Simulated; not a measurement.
# SnS: single point with HSE06 form with a typed share of exact exchange

SnS:

```
Sn S
1.0
     3.66318    0.00000    0.00000
     0.00000    3.66318    0.00000
     0.00000    0.00000    3.66318
Sn S
1 1
Direct
  0.00000 0.00000 0.00000
  0.50000 0.50000 0.50000
```

The cell was built by a generator and needn't be a form met in nature.

```
Program             : unnamed code
Task                : single point
Functional          : HSE06 form with a typed share of exact exchange
Potentials or basis : built-in PAW
Cutoff              : 420 eV (not typed: the program's choice for these potentials)
k mesh              : 4 × 4 × 4
Occupations         : fermi-dirac, width 0.05 eV
Spin                : no spin polarisation
```

| Quantity | Value |
| --- | --- |
| Pressure | -5.1 GPa |
| Band gap on the k mesh | none (metal or under the smearing width) |

Levels at points of the mesh, in eV from the Fermi level:
| k point | band 8 | band 9 | band 10 | band 11 | band 12 | band 13 |
| --- | --- | --- | --- | --- | --- | --- |
| (0.00, 0.00, 0.00) | -1.82 | -1.82 | -1.82 | 5.11 | 5.11 | 6.17 |
| (0.00, 0.00, -0.50) | -0.75 | -0.75 | 0.18 | 0.35 | 3.68 | 3.68 |
| (0.00, -0.50, -0.50) | -4.72 | -4.72 | -0.42 | 4.12 | 4.12 | 5.43 |
| (-0.50, -0.50, -0.50) | -2.80 | -2.80 | -2.80 | -0.62 | -0.62 | -0.62 |

Wall time 16 s on 2 threads of Intel(R) Xeon(R) Platinum 8259CL CPU @ 2.50GHz (Skylake/Cascade Lake), with other jobs on the host, peak memory 0.73 GiB.

Caveat: the k mesh is coarse (spacing up to 0.43 Å⁻¹), so the values aren't converged, least of all with exact exchange; the PAW data sets come from PBE, with cores solved anew for the run's functional, which leaves a small shift of forces and pressure; the thresholds are loose for stress.
